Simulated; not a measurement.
## Two states of HfFe₂

```
Hf Fe
1.0
     0.00000    3.56589    3.56589
     3.56589    0.00000    3.56589
     3.56589    3.56589    0.00000
Hf Fe
2 4
Direct
  0.00000 0.00000 0.00000
  0.25000 0.25000 0.25000
  0.62500 0.62500 0.62500
  0.12500 0.62500 0.62500
  0.62500 0.62500 0.12500
  0.62500 0.12500 0.62500
```

Level: PBE; 420 eV; 6×6×6 Γ-centred mesh; fermi-dirac occupations (width 0.1 eV); the program, fixed geometry.

State A: Fe3 up, Fe4 up, Fe5 down, Fe6 up (collinear spin). State B: Hf1 up, Hf2 up, Fe3 down, Fe4 down, Fe5 down, Fe6 down (collinear spin).

Question: Compare the two self-consistent states.

Answer: State B is lower by 117.2 meV an atom at zero smearing; in free energy at this smearing B lies -107.0 meV an atom from A.

| state | free energy (meV/atom) | largest moment in a small sphere (μB) | net moment (μB/cell) | gap on mesh (eV) | pressure (GPa) | largest force (eV/Å) |
| --- | --- | --- | --- | --- | --- | --- |
| A | 107.0 | 2.08 | 1.10 | metal | -12.5 | 0.04 |
| B | 0.0 | 2.05 | 6.73 | metal | -8.6 | 0.00 |

Origin: a known structure type with other elements, at an estimated volume, so it need not be a known compound. Caveats: atoms or cell far from equilibrium.

Run times: of two timed runs behind this (inputs of 6 atoms), the shorter took 7.2 min of wall time and the longer 8.9 min, on one thread (processor not recorded). The program was a development build.
